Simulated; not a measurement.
YN built on the rocksalt prototype, relaxed with r2SCAN. Space group Fm-3m (No. 225), cubic; a = 4.896 Å in the conventional setting, 14.67 Å³ an atom. Y has 6 N at 2.45 Å; N has 6 Y at 2.45 Å.

The axes x, y and z are those of this cell:
```xyz
2
Lattice="0.0000 2.4480 2.4480 2.4480 0.0000 2.4480 2.4480 2.4480 0.0000" Properties=species:S:1:pos:R:3 pbc="T T T"
Y     0.0000    0.0000    0.0000
N     2.4480    2.4480    2.4480
```

Unstrained: With r2SCAN the valence top lies at Γ and the conduction bottom at X, 0.582 eV higher; the smallest vertical gap, at X, is 0.983 eV. HSE06 gives an indirect gap of 1.094 eV, from Γ to X; the least direct gap is 1.561 eV at X. Meshes: r2SCAN 10×10×10, HSE06 6×6×6. Strains are changes of length per length, and xy shears are angles. After each strain the atoms were relaxed again with r2SCAN within the symmetry that the strain leaves, so tilts or polar shifts that break it weren't tested; points keep the names that they have in the unstrained zone. Calculated for a static, non-magnetic cell.

Q: Estimate what uniaxial +1.48 % along z, other directions held does to the gap.

A: r2SCAN: the gap goes from 0.582 to 0.573 eV (-0.009 eV); with r2SCAN the top three valence levels at Γ, degenerate before, become 2+1 from the top over 59 meV. HSE06: the gap goes from 1.094 to 1.093 eV (-0.001 eV). The r2SCAN energy rises by 3.2 meV an atom.

Q: Apply uniaxial -2.86 % along [111], other directions held. How far does the gap move, against the unstrained cell?

A: r2SCAN: the gap goes from 0.582 to 0.440 eV (-0.142 eV); with r2SCAN the top three valence levels at Γ, degenerate before, become 1+2 from the top over 126 meV. HSE06: the gap goes from 1.094 to 0.951 eV (-0.143 eV). The r2SCAN energy rises by 13.0 meV an atom.

Q: Apply xy shear, engineering strain (angle) -0.34 %. How far does the gap move, against the unstrained cell?

A: r2SCAN: the gap goes from 0.582 to 0.574 eV (-0.008 eV); with r2SCAN the top three valence levels at Γ, degenerate before, become 1+1+1 from the top over 15 meV. HSE06: the gap goes from 1.094 to 1.087 eV (-0.007 eV). The r2SCAN energy rises by 0.1 meV an atom.

The meshes of the hybrids are coarse, so their gaps aren't converged to the digits shown.

The splittings at Γ are without spin-orbit coupling, which regroups them where it is of like size or larger.

Wall-clock times with 2 atoms in the input: r2SCAN single point (4 runs), 2.4 to 9 s each; HSE06 single point (4 runs), 34 s to 1.7 min each. They ran on 2 to 4 threads of Arm Neoverse V1 (where recorded). Launch command of the longest: `dft run input.yaml --threads 4 --pin off --max-ram 3686MiB --backend cpu --events-out ev --progress --plain --runs-dir out`. This isn't a like-for-like benchmark. Some hosts were shared, and the program was a development build.
